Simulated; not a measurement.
# Two states of VF₃

```
V F
1.0
     5.26253    0.00000    0.00000
    -2.44631    4.88931    0.00000
     0.00000    0.00000   17.02312
V F
2 6
Cartesian
  -0.4946 3.8049 2.9740
  2.0199 2.1148 0.8570
  3.6172 2.4297 1.9923
  -1.8876 4.7252 3.6939
  2.0200 4.1685 0.0819
  3.1845 0.0931 3.9855
  1.0372 2.8130 2.4033
  2.0525 0.2883 1.5131
```

The numbers come from plane-wave PAW DFT: r2SCAN, 500 eV, 4×4×1 (shifted by 0.5, 0.5, 0 steps) k points, fermi-dirac occupations (width 0.1 eV). Nothing was relaxed.

State A: V1 up, V2 up (collinear spin). State B: V1 up, V2 down (collinear spin).

Q: Compare the two self-consistent states.

A: State A is lower by 9.9 meV an atom at zero smearing; in free energy at this smearing B lies +7.8 meV an atom from A. So small a gap isn't resolved on this mesh where a state is a metal.

| state | free energy (meV/atom) | largest moment in a small sphere (μB) | net moment (μB/cell) | gap on mesh (eV) | pressure (GPa) | largest force (eV/Å) |
| --- | --- | --- | --- | --- | --- | --- |
| A | 0.0 | 1.85 | 4.00 | 0.19 | -3.3 | 4.41 |
| B | 7.8 | 1.82 | 0.80 | 0.04 (under the smearing) | -3.2 | 4.41 |

Origin: a slab in vacuum, so it need not be a known compound. Caveats: the exchange-correlation potential is rough where the density is thin; semilocal functionals often miss the gap of such magnets; the k mesh is coarse if the cell is a metal; atoms or cell far from equilibrium; the gap is not wide against the smearing; stress is the mean over slab and vacuum.

Timing: of two timed runs behind this (inputs of 8 atoms), the shorter took 2.1 min of wall time and the longer 6.2 min, on one thread (processor not recorded). The program was a development build.
